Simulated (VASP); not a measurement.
ZrReF:

```xyz
3
Lattice="3.5302 0.0000 0.0000 -1.7651 3.0572 0.0000 0.0000 0.0000 3.8774" Properties=species:S:1:pos:R:3 pbc="T T T"
Zr    1.7651    1.0191    1.9387
Re    0.0000    0.0000    0.0000
F     0.0000    2.0381    0.0000
```

The cell was built by a generator and needn't be a form met in nature.

```yaml
Program: VASP 6.6.1
Task: relaxation of cell and atoms
Functional: RPBE
Potentials_or_basis: VASP PAW PBE potentials, release 64 (Zr_sv, Re, F)
Cutoff: 600 eV
k_mesh: 9 × 9 × 7
Occupations: gaussian, width 0.05 eV
Spin: no spin polarisation
```

At the start: pressure 40.7 GPa; volume 13.95 Å³/atom.

**Question.** How do energy, volume and symmetry change on relaxing?

**Answer.** Over 17 steps the energy falls by 857.8 meV/atom and the volume is 15.82 Å³/atom (+13.4 %); space group P-6m2 (No. 187, to 0.05 Å).

The path:
```csv
step,energy change (eV),largest force (eV/Å),pressure (GPa),volume (Å³)
1,0.0000,0.0000,40.69,41.85
2,0.1493,0.0000,-20.94,67.07
3,-1.0697,0.0000,-2.67,52.13
4,-1.0723,0.0000,-1.60,51.69
5,-1.0724,0.0000,-1.10,51.48
6,-1.2472,0.0000,-1.45,51.24
7,-1.9180,0.0000,-2.69,49.80
8,-2.0520,0.0000,19.59,43.30
9,-2.2186,0.0000,-0.76,48.39
10,-2.5399,0.0000,6.32,45.76
11,-2.4623,0.0000,-8.10,49.96
12,-2.5650,0.0000,0.72,47.26
13,-2.5654,0.0000,1.20,47.13
14,-2.5654,0.0000,1.31,47.09
15,-2.5735,0.0000,-0.04,47.49
16,-2.5735,0.0000,-0.06,47.50
17,-2.5735,0.0000,0.03,47.46
```

Final structure:
```
Zr Re F
1.0
     4.45328    0.00000    0.00000
    -2.22664    3.85666    0.00000
     0.00000    0.00000    2.76350
Zr Re F
1 1 1
Direct
  0.66667 0.33333 0.50000
  0.00000 0.00000 0.00000
  0.33333 0.66667 0.00000
```

Caveat: the PAW data sets were made with another functional, which shifts forces and pressure a little.

Timing: the RPBE cell relaxation behind this (3 atoms in its input) needed 7.8 min on one MPI rank of Intel Xeon 6975P-C (Granite Rapids). The command was `mpirun -np 1 vasp_std > vasp.out`. The host was shared with other jobs.
